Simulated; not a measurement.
CaTiO3 built on the cubic perovskite prototype: a field-response calculation (clamped ions) (r2SCAN). The cell was relaxed with r2SCAN and then strained (isotropic +3.0 % on every length), with the atoms relaxed again with r2SCAN; k points keep the names of the unstrained zone.

input.yaml:
```yaml
crystal:
  lattice:
    - [3.9675788425, 0.0, 0.0]
    - [0.0, 3.9675788425, 0.0]
    - [0.0, 0.0, 3.9675788425]
  atoms:
    - { symbol: Ca, position: [0.0, 0.0, 0.0] }
    - { symbol: Ti, position: [0.5, 0.5, 0.5] }
    - { symbol: O, position: [0.5, 0.5, 0.0] }
    - { symbol: O, position: [0.5, 0.0, 0.5] }
    - { symbol: O, position: [0.0, 0.5, 0.5] }
kpoints:
  mp_grid: { grid: [6, 6, 6] }
hamiltonian:
  xc: r2scan
scf:
  occupations: { method: fixed }
dielectric: {}
```

Wall time 29 s on 1 × NVIDIA H100 80GB HBM3 with 2 threads of AMD EPYC 7R13 Processor (Zen 3), on a shared host; peak host memory 1.9 GiB.

The output, standing remarks left out:
```
Pseudopotential: Ca, paw, valence charge 10, recommended cutoff 500 eV (meta_gga)
Pseudopotential: Ti, paw, valence charge 12, recommended cutoff 500 eV (meta_gga)
Pseudopotential: O, paw, valence charge 6, recommended cutoff 500 eV (meta_gga)
Functional definition: r2SCAN
Crystal: 5 atoms, lattice volume = 62.456 Å³
Basis set: ecut = 500 eV, 1575 PW (Γ)
Bands: 25, of which v1, the nominal top of the filled ones, is band 20 counted from 1 (19 counted from 0)
Symmetry: 48 space group operations
k-points: 40 of 216 (irreducible under 8 space group operations, time reversal used)
Free energy (F): -6040.658963 eV
Fermi energy:    7.972160 eV
--- Dielectric response (ions clamped): 3 representative field directions + reference, inside a basis on a mesh of 512 k-points ---
  ε∞ (high-frequency dielectric tensor):
        5.742528     0.000000     0.000000
        0.000000     5.742528     0.000000
        0.000000     0.000000     5.742528
  Born effective charges Z* (e; rows j = field, columns β = displacement):
    site 0:
         2.52759    0.00000    0.00000
         0.00000    2.52759    0.00000
         0.00000    0.00000    2.52759
    site 1:
         7.15185    0.00000    0.00000
         0.00000    7.15185    0.00000
         0.00000    0.00000    7.15185
    site 2:
        -1.95052    0.00000    0.00000
         0.00000   -1.95052    0.00000
         0.00000    0.00000   -5.77839
    site 3:
        -1.95052    0.00000    0.00000
         0.00000   -5.77839    0.00000
         0.00000    0.00000   -1.95052
    site 4:
        -5.77839    0.00000    0.00000
         0.00000   -1.95052    0.00000
         0.00000    0.00000   -1.95052
  ε∞ is read to err by 1.8e-2, Z* by 2.8e-2 e
```

ε∞: 5.74 in all directions. Born charges, averaged over directions: Ca +2.53, Ti +7.15, O -3.23 e. The program notes that the ground state's band table doesn't vouch for all the bands that the response reads.

Values at 0 K without nuclear motion; spin polarisation is off, and the phase may be a hypothetical one.
